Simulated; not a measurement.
# Computed against measured: atomisation enthalpy at 298 K

6 molecules with oxygen; the atomisation enthalpy at 298 K in kJ/mol, computed less measured. Shapes, held fixed at every level: PBE0-D4/def2-TZVP. Flexible molecules stand in one conformer, not always the lowest. Thermal terms are harmonic and unscaled (PBE0-D4/def2-TZVP); the spin-orbit lowering of the free atoms is taken from their spectra. Programs: an electronic-structure code. Measured values: Active Thermochemical Tables, CRC Handbook of Chemistry and Physics.

Levels: A = B2PLYP/def2-TZVPP; B = MP2/def2-TZVPP; C = CCSD(T)/CBS estimate.

| molecule | from tabulated heats | A | B | C |
| --- | --- | --- | --- | --- |
| CH2O2 (formic acid) | 2030 | -20 | +13 | -4 |
| C2H4O (acetaldehyde) | 2720 | -22 | -20 | -6 |
| C3H2O3 (vinylene carbonate) | 3753 | -62 | +21 | -38 |
| C3H8O (SMILES CCOC) | 4360 | -43 | -60 | -2 |
| C4H6O2 (gamma-butyrolactone) | 5040 | -53 | -5 | -12 |
| C4H10O (SMILES CCOCC) | 5549 | -64 | -82 | -11 |

(1) Which level does best on this set, which worst, and which err to one side?

Results:

(1) 
```tsv
level	kind	mean error	mean absolute error	worst case
B2PLYP/def2-TZVPP	double hybrid	-44.0	44.0	C4H10O
MP2/def2-TZVPP	perturbation theory	-22.2	33.5	C4H10O
CCSD(T)/CBS estimate	coupled cluster or CI	-12.2	12.2	C3H2O3
```

On this set CCSD(T)/CBS estimate has the smallest mean absolute error and B2PLYP/def2-TZVPP the largest. B2PLYP/def2-TZVPP is too low in 6 of 6; MP2/def2-TZVPP is too low in 4 of 6; CCSD(T)/CBS estimate is too low in 6 of 6. Heats of the atoms come from ATcT where it has them. The levels differ in basis as well as in method. For B2PLYP/def2-TZVPP the error tends to grow with the atomisation enthalpy. Correlated wave functions converge slowly with the basis. The CBS estimate extrapolates MP2 from def2-TZVPP and def2-QZVPP and adds CCSD(T) − MP2 in the triple-zeta set, cores frozen. The set is small.

Timing: 18 of the runs behind this (inputs of 5 to 15 atoms) took 1.3 s to 7.4 min of wall time each (median 36 s), on 2 to 4 threads of various AMD EPYC, Arm Neoverse and Intel Xeon processors (where recorded). Among them: PBE0-D4/def2-TZVP vibrational analysis (6 runs), 21 s to 5.2 min each; CCSD(T)/def2-TZVPP single point (6 runs), 8.5 s to 7.4 min each. The times give a sense of scale, and aren't a controlled comparison. Some hosts were shared, so the times are rough. The program was a development build.
